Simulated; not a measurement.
All numbers below come from an electronic-structure code, DFT PBE, scalar-relativistic, plane waves, PAW, and for the lanthanide a 4f-in-core norm-conserving potential. All cells share a 690 eV cutoff and Γ-centred k meshes spaced at most about 0.3 Å⁻¹ (about 0.25 or finer for metals, 2π included). No spin polarisation.

Temperature and zero-point effects are left out.

Task: Which of these relaxed structures of Tb3SiTe is the lowest in energy?
A. Space group Pm-3m (No. 221), cubic, a = 5.580 Å. Around Tb lie 2 Te at 2.79 Å, 4 Si at 3.95 Å and 8 Tb at 3.95 Å; around Si lie 12 Tb at 3.95 Å; Te is surrounded by 6 Tb at 2.79 Å.
B. Space group P4mm (No. 99), tetragonal, a = 5.379 Å, c = 5.640 Å. Tb on a site of symmetry 4mm has 1 Si at 2.73 Å, 1 Si at 2.91 Å, 4 Tb at 3.56 Å and 4 Te at 3.85 Å; Tb on a site of symmetry 2mm has 2 Si at 2.75 Å and 2 Te at 3.19 Å; around Si lie 6 Tb at 2.73–2.91 Å; Te is surrounded by 4 Tb at 3.19 Å.

Result: B. The other, A, lies 0.65 eV/atom higher. Forms: B P4mm; A antiperovskite type, Pm-3m. Counting Si or Te atoms around Tb (for each partner element, those within 1.25 times its shortest distance or 1.15 times the sum of covalent radii, where it is the nearest in units of that sum or under 1.3; a plus sign parts groups by distance over the sum of covalent radii; a slash parts the counts of unlike sites): B has Tb 4/2+4; A has Tb 2+4. Both come from invented guesses.

Spin–orbit coupling, which can matter for Te, is left out. Cells relaxed within their symmetry can be saddle points. Some structure types and database cells were kept out of the candidates from the start, so a known form may be missing.

The lanthanide is trivalent by construction, without f bands, f moments or other valences.
